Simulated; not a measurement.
# Relaxing palladium (A15)

Computed with DFT, LDA (PW92), plane waves (420 eV) with PAW, scalar-relativistic. (PAW data from PBE, frozen cores regenerated.)

k-point mesh 5×5×5, Fermi-Dirac smearing 0.05 eV, starting moments 0.50 ×8 μB. Cell and atoms relax.

Starting structure:

```
Pd
1.0
     4.90084    0.00000    0.00000
     0.00000    4.90084    0.00000
     0.00000    0.00000    4.90084
Pd
8
Cartesian
  0.0000 0.0000 0.0000
  2.4504 2.4504 2.4504
  1.2252 0.0000 2.4504
  3.6756 0.0000 2.4504
  2.4504 1.2252 0.0000
  2.4504 3.6756 0.0000
  0.0000 2.4504 1.2252
  0.0000 2.4504 3.6756
```

What cell does the relaxation end in?

Pm-3n with a = 4.881 Å; 14.54 Å³ per atom against 14.71 at the start (-1.2 %).

How much energy does the relaxation gain?

1.4 meV per atom.

Path of the relaxation (the plane waves are chosen anew near the end, which can shift the energy a little):

| step | E − E(final) (meV/atom) | V (Å³/atom) | P (GPa) | max force (eV/Å) |
| --- | --- | --- | --- | --- |
| 0 | 1.39 | 14.714 | -2.49 | 0.000 |
| 1 | 0.97 | 14.388 | 2.26 | 0.000 |
| 2 | -0.04 | 14.541 | -0.06 | 0.000 |
| 3 | -0.04 | 14.537 | 0.00 | 0.000 |
| 4 | 0.00 | 14.537 | 0.00 | 0.000 |

Which magnetic state does it end in?

non-magnetic.

The run behind this (8 atoms in its input) took 56 s of wall time on 2 threads (processor not recorded). The program was a development build.
